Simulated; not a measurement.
All numbers below come from DFT PBE, scalar-relativistic, plane waves, PAW. All cells share a 420 eV cutoff and Γ-centred k meshes spaced at most about 0.3 Å⁻¹ (about 0.25 or finer for metals, 2π included). No spin polarisation.

These are static total energies at zero pressure.

Two forms of Ge₃As₂ were relaxed alike.

A.

```cif
data_structure
_symmetry_space_group_name_H-M 'Cmce'
_symmetry_Int_Tables_number 64
_cell_length_a 6.8191
_cell_length_b 10.3835
_cell_length_c 5.7639
_cell_angle_alpha 90.000
_cell_angle_beta 90.000
_cell_angle_gamma 90.000
_cell_volume 408.12
loop_
_atom_site_label
_atom_site_type_symbol
_atom_site_symmetry_multiplicity
_atom_site_Wyckoff_symbol
_atom_site_fract_x
_atom_site_fract_y
_atom_site_fract_z
_atom_site_occupancy
Ge1 Ge 4 b 0.00000 0.00000 0.50000 1
Ge2 Ge 8 e 0.25000 0.15600 0.25000 1
As1 As 8 f 0.50000 0.83826 0.37289 1
```

B.

```cif
data_structure
_symmetry_space_group_name_H-M 'P6_3/mmc'
_symmetry_Int_Tables_number 194
_cell_length_a 3.7503
_cell_length_b 3.7503
_cell_length_c 17.4199
_cell_angle_alpha 90.000
_cell_angle_beta 90.000
_cell_angle_gamma 120.000
_cell_volume 212.18
loop_
_atom_site_label
_atom_site_type_symbol
_atom_site_symmetry_multiplicity
_atom_site_Wyckoff_symbol
_atom_site_fract_x
_atom_site_fract_y
_atom_site_fract_z
_atom_site_occupancy
Ge1 Ge 2 b 0.00000 0.00000 0.25000 1
Ge2 Ge 4 f 0.33333 0.66667 0.93766 1
As1 As 4 f 0.33333 0.66667 0.14659 1
```

**Question.** Which form is favoured at zero pressure, and by what margin per atom?

**Answer.** B is lower, by 30 meV/atom. A has space group Cmce (No. 64), 20.4 Å³/atom and no gap on its mesh; B has space group P6_3/mmc (No. 194), 21.2 Å³/atom and no gap. Counting As atoms around Ge (those within 1.25 times the shortest such distance or 1.15 times the sum of covalent radii; a slash parts the counts of unlike sites), A has Ge 2/4 and B has Ge 3/6. Even the lower one lies +0.18 eV/atom against the reference forms of the elements (uncorrected), so neither is stable at this level. In A, Ge on a site of symmetry 2/m has 2 As at 2.73 Å and 4 Ge at 2.76 Å; Ge on a site of symmetry 2 has 4 As at 2.64–2.76 Å and 2 Ge at 2.76 Å; around As lie 5 Ge at 2.64–2.76 Å. In B, around Ge on a site of symmetry -6m2 lie 6 As at 2.82 Å; Ge on a site of symmetry 3m is surrounded by 3 As at 2.62 Å and 3 Ge at 3.07 Å; As is surrounded by 3 Ge at 2.62 Å and 3 Ge at 2.82 Å. Both come from invented guesses. The lowest form computed isn't among them: it has space group Imm2 (No. 44), 23.0 Å³/atom and lies 61 meV/atom below the best shown.

The k mesh leaves some 4 meV/atom of noise in the energy of each metallic cell. No dispersion correction is applied, so the spacing and binding between layers, chains or molecules are poorly described (P6_3/mmc), and this can change margins and order among such cells. The zero gap of Cmce, P6_3/mmc may come from the functional, which often closes small gaps. Cells relaxed within their symmetry can be saddle points. Some structure types and database cells were kept out of the candidates from the start, so a known form may be missing.
